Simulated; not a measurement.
Input and command of a plane-wave DFT calculation:

```yaml
crystal:
  lattice:
    - [4.7442206208, 0.0, 0.0]
    - [-2.3721103104, 4.1086155789, 0.0]
    - [0.0, 0.0, 5.0070325524]
  atoms:
    - { symbol: As, position: [0.0, 0.0, 0.5] }
    - { symbol: As, position: [0.3333333333, 0.6666666667, 0.0] }
    - { symbol: As, position: [0.6666666667, 0.3333333333, 0.0] }
    - { symbol: Pb, position: [0.0, 0.0, 0.0] }
basis:
  ecutwfc: 420
kpoints:
  mp_grid: { grid: [6, 6, 4] }
hamiltonian:
  xc: pbe
scf:
  occupations: { method: gaussian, width: 0.1 }
  lower_state_search: "off"
output:
  forces: true
  stress: true
  eigenvalues: true
relax:
  adjacent_minimum: "off"
  f_tol: 0.04
  max_steps: 70
  cell: { stress_tol: 0.4 }
```

```bash
dft run input.yaml --threads 1 --pin off --max-ram 2560MiB --backend cpu --events-out ev --progress --plain --runs-dir out
```

Processor: Intel(R) Xeon(R) CPU @ 2.60GHz (Ice Lake), 1 thread, on a host shared with other jobs.

Q: How long does it run, and how much memory does it take?

A: About 21 s on 1 thread of Intel(R) Xeon(R) CPU @ 2.60GHz (Ice Lake), on a shared host, peak memory 0.48 GiB. It solves 36 bands at 21 k points (the mesh reduced by the symmetry that the task leaves, which can be less than the crystal's) with about 2533 plane waves (on the last cell), in 31 SCF iterations over 5 ionic steps.
